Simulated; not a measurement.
This Te2Pb3Se structure is the end of a relaxation. The cell was found from a structure generator's guess, not taken from experiment.

The calculation used DFT PBE, scalar-relativistic, plane waves, PAW. Cutoff 420 eV, Γ-centred mesh, Gaussian smearing, no spin polarisation.

```
Te Pb Se
1.0
    -2.28673    2.28673    9.67105
     2.28673   -2.28673    9.67105
     2.28673    2.28673   -9.67105
Te Pb Se
2 3 1
Direct
  0.83177 0.83177 0.00000
  0.16823 0.16823 0.00000
  0.66027 0.66027 0.00000
  0.33973 0.33973 0.00000
  0.00000 0.00000 0.00000
  0.50000 0.50000 0.00000
```

Formation energies are uncorrected and refer to the elements' standard structures at the same level.

**Question.** What space group does it have?

**Answer.** I4/mmm (No. 139), with Te and Se ordered on rock salt sites. Conventional cell: a = 4.573 Å, c = 19.342 Å. Te is surrounded by 6 Pb at 3.24–3.32 Å; Pb on a site of symmetry 4mm is surrounded by 1 Se at 3.10 Å and 5 Te at 3.24–3.32 Å; Pb on a site of symmetry 4/mmm has 4 Se at 3.23 Å and 2 Te at 3.25 Å; Se has 6 Pb at 3.10–3.23 Å.

**Question.** How far does it lie from the elements in energy?

**Answer.** −0.441 eV/atom.

**Question.** Is it a metal?

**Answer.** No, the gap on the 12×12×12 mesh is 0.52 eV.

The last run used a 12×12×12 mesh for its 6-atom cell and Gaussian smearing of 0.02 eV. These runs have no spin–orbit coupling, which can matter for Pb and Te. Kohn–Sham gaps at this level usually fall short of measured ones. The missing spin–orbit coupling can work the other way here. The reference forms of Se and Te are held partly by dispersion forces, which this level lacks. A later test with randomly moved atoms ended 3 meV/atom lower, in Imm2 at a loose tolerance, which is no clear verdict on its stability. Another cell of Te2Pb3Se relaxed alike, in P-3m1, lies 13 meV/atom lower, so this cell isn't the stable form at this level.

Wall time of the runs with 6 atoms in the input, where recorded: PBE single point, 6.4 s; PBE cell relaxation (3 runs), 26 s to 3.5 min each. They ran on one thread of AMD EPYC 9R45 (Zen 5). Launch command: `dft run input.yaml --threads 1 --pin off --max-ram 2560MiB --backend cpu --events-out ev --progress --plain --runs-dir out`. This isn't a like-for-like benchmark. The hosts were shared, so the times are rough. The program was a development build.
